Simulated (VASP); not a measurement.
The system is ZnCdSe2.

```
Zn Cd Se
1.0
     4.15000    0.00000    0.00000
     0.00000    7.18000    0.00000
     0.00000    0.00000    6.77000
Zn Cd Se
2 2 4
Direct
  0.00000 0.83330 0.50000
  0.00000 0.16670 0.00000
  0.50000 0.33330 0.50000
  0.50000 0.66670 0.00000
  0.00000 0.83330 0.87500
  0.00000 0.16670 0.37500
  0.50000 0.33330 0.87500
  0.50000 0.66670 0.37500
```

The cell was built by a generator and needn't be a form met in nature.

```yaml
Program: VASP 6.6.1
Task: relaxation of cell and atoms
Functional: PBE
Potentials_or_basis: VASP PAW PBE potentials, release 64 (Zn, Cd, Se)
Cutoff: 520 eV
k_mesh: 4 × 2 × 2
Occupations: gaussian, width 0.15 eV
Spin: no spin polarisation
```

At the start: pressure 4.2 GPa; volume 25.22 Å³/atom.

Task: Where does the relaxation end?

Result: Over 9 steps the energy falls by 67.7 meV/atom and the volume is 26.54 Å³/atom (+5.3 %); space group Pmc2_1 (No. 26, to 0.05 Å).

Step by step:
```tsv
step	energy change (eV)	largest force (eV/Å)	pressure (GPa)	volume (Å³)
1	0.0000	1.4501	4.16	201.73
2	-0.3998	0.5702	-1.30	221.43
3	-0.4005	0.5877	-1.37	221.04
4	-0.5018	0.3289	-0.93	216.95
5	-0.5365	0.1369	0.19	211.35
6	-0.5403	0.1001	0.14	212.47
7	-0.5403	0.0986	-0.11	212.81
8	-0.5418	0.0573	0.42	212.32
9	-0.5418	0.0730	0.25	212.33
```

Final structure:
```
Zn Cd Se
1.0
     4.21832    0.00000    0.00000
     0.00000    7.30400    0.00000
     0.00000    0.00000    6.89135
Zn Cd Se
2 2 4
Direct
  0.00000 0.83596 0.50079
  0.00000 0.16404 0.00079
  0.50000 0.33189 0.49936
  0.50000 0.66811 0.99936
  0.00000 0.84928 0.86158
  0.00000 0.15072 0.36158
  0.50000 0.31777 0.88827
  0.50000 0.68223 0.38827
```

Caveat: the k mesh is coarse (spacing up to 0.46 Å⁻¹), so the values aren't converged.

Timing: the PBE cell relaxation behind this (8 atoms in its input) needed 2.1 min of wall time on one MPI rank of Intel Xeon 6975P-C (Granite Rapids). Launch command: `mpirun -np 1 vasp_std > vasp.out`. The host was shared with other jobs.
